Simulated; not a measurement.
**Notes on CsTaF$_{6}$**

```
CELL_PARAMETERS angstrom
3.90429 2.25414 2.70081
-3.90429 2.25414 2.70081
0.00000 -4.50828 2.70081
ATOMIC_POSITIONS crystal
Cs 0.00000 0.00000 0.00000
F 0.20800 0.58090 0.30680
F 0.30680 0.20800 0.58090
F 0.58090 0.30680 0.20800
F 0.79200 0.41910 0.69320
F 0.69320 0.79200 0.41910
F 0.41910 0.69320 0.79200
Ta 0.50000 0.50000 0.50000
```

Level: r2SCAN, no spin polarisation; 500 eV; 5×5×5 Γ-centred mesh; fermi-dirac occupations (width 0.1 eV); the program, fixed geometry.

(1) Which atom feels the largest force, and which way?

(2) What do density and ELF say about some of the short contacts?

(3) Metal or insulator? Give the gap.

(4) What is the character of the valence top and the conduction bottom?

(5) Is it stable against the elements?

(6) What does the stress say?

(7) Which element gives electrons and which takes them?

Origin: a known structure type with other elements, at an estimated volume, so it need not be a known compound. Caveats: atoms or cell far from equilibrium.

Answers

(1) The largest is on F4 (and as large on other atoms): 1.64 eV/Å, components (0.93, 0.95, -0.97). It makes 179° with the line to a nearest neighbour, Ta8 at 1.86 Å, pointing away from it.

(2) F–Ta at 1.86 Å: least valence density 1.08 e/Å³ and ELF 0.21 there. Cs–F at 3.08 Å: least valence density 0.08 e/Å³ and ELF 0.02 there, a closed-shell (ionic or weak) contact. Both are smooth PAW fields, read partly inside the augmentation spheres.

(3) The gap is 7.75 eV, indirect (the least direct gap found is 7.81 eV). A semilocal functional usually gives too small a gap.

(4) Within 0.7 eV of the edges, the states project mainly on F p (97 %) below the gap and on Ta d (72 %) and F p (22 %) above it.

(5) -3.51 eV an atom against the elements' usual phases (free molecules for gases, crystals otherwise, with no correction for O₂ or N₂), so it is bound against them; other compounds may still compete. Relaxing would lower it.

(6) The pressure is 7.1 GPa (compression positive), so with the atoms held at these fractions the cell would first expand; the forces are large, so a full relaxation may end otherwise.

(7) Bader charges in e: Cs +0.96, Ta +3.30, F -0.71. In the mean Ta gives up most and F takes most.

The run behind this (8 atoms in its input) needed 2.8 min of wall time on one thread (processor not recorded). The command was `dft run input.yaml --threads 1 --pin off --max-ram 2560MiB --backend cpu --events-out ev --progress --plain --runs-dir out`. The program was a development build.
